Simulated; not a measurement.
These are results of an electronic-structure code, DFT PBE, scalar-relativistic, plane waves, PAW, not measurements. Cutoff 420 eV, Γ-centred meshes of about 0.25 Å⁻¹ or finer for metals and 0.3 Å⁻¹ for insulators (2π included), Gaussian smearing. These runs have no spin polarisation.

This relaxed TiAsS3 cell comes from a structure search over trial cells.

```
Ti As S
1.0
     3.57184   -5.23901    0.00000
     3.57184    5.23901    0.00000
    -2.79081    0.00000    6.55538
Ti As S
2 2 6
Direct
  0.34758 0.65242 0.00000
  0.65242 0.34758 0.00000
  0.08553 0.08553 0.19197
  0.91447 0.91447 0.80803
  0.44901 0.09227 0.19317
  0.09227 0.44901 0.19317
  0.67078 0.67078 0.23745
  0.55099 0.90773 0.80683
  0.90773 0.55099 0.80683
  0.32922 0.32922 0.76255
```

**Question.** Is it a true minimum?

**Answer.** As far as tested, yes. The phonons at Γ show no imaginary mode. After random moves of the atoms it relaxes back. Other q points weren't tested. The optical modes at Γ run from 39 to 402 cm⁻¹ without the long-range field that lifts LO modes in polar insulators. Around Ti lie 2 S at 2.30 Å and 4 S at 2.53–2.59 Å; As has 2 S at 2.29 Å and 1 As at 2.52 Å; S on a site of symmetry 1 is surrounded by 1 As at 2.29 Å and 2 Ti at 2.53–2.59 Å; around S on a site of symmetry m lie 2 Ti at 2.30 Å.

No dispersion correction is applied, so the spacing and binding between layers, chains or molecules are poorly described.

Wall time of the runs, where recorded: PBE cell relaxation (10 atoms), 47 s on 4 threads; PBE phonon run, 17 min on 3 threads. They ran on AMD EPYC 7R43 (Zen 3). Launch command of the longer: `dft run input.yaml --threads 3 --pin off --max-ram 7680MiB --backend cpu --events-out ev --progress --plain --runs-dir out`. The times give a sense of scale, and aren't a controlled comparison. The hosts were shared, and the program was a development build.
